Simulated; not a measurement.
Computed with DFT PBE, scalar-relativistic, plane waves, PAW. Settings: cutoff 420 eV, Γ-centred meshes spaced at most about 0.3 Å⁻¹, and about 0.25 Å⁻¹ or finer for metals (2π included), Gaussian smearing. No spin polarisation.

These are static total energies at zero pressure.

Compare these two cells of Zr₃W, each relaxed at this level.

A.

```
Zr W
1.0
     3.51807    0.00000    0.00000
     0.00000    4.78453    0.00000
     0.00000    0.00000    4.93706
Zr W
3 1
Cartesian
  1.7590 0.0000 2.1830
  0.0000 2.3923 1.8438
  1.7590 2.3923 4.4351
  0.0000 0.0000 4.7693
```

B.

```
Zr W
1.0
     3.64857   -4.87917    0.00000
     3.64857    4.87917    0.00000
     0.00000    0.00000    4.68122
Zr W
6 2
Direct
  0.61569 0.38431 0.75000
  0.38431 0.61569 0.25000
  0.09968 0.34677 0.75000
  0.90032 0.65323 0.25000
  0.34677 0.09968 0.25000
  0.65323 0.90032 0.75000
  0.13315 0.86684 0.75000
  0.86684 0.13315 0.25000
```

Question: Which form is favoured at zero pressure, and by what margin per atom?

Answer: B is lower, by 39 meV/atom. A has space group Pmm2 (No. 25), 20.8 Å³/atom and no gap on its mesh; B has space group Cmcm (No. 63), 20.8 Å³/atom and no gap. Counting all near atoms (those within 1.25 times the shortest distance at each site; a plus sign parts nearer from farther groups; a slash parts the counts of unlike sites), A has Zr 10+2/14, W 10+2 and B has Zr 13/14, W 12. Even the lower one lies +0.15 eV/atom against the reference forms of the elements (uncorrected), so neither is stable at this level. Both come from invented guesses.

These runs have no spin–orbit coupling, which can matter for W. Cells relaxed within their symmetry can be saddle points.
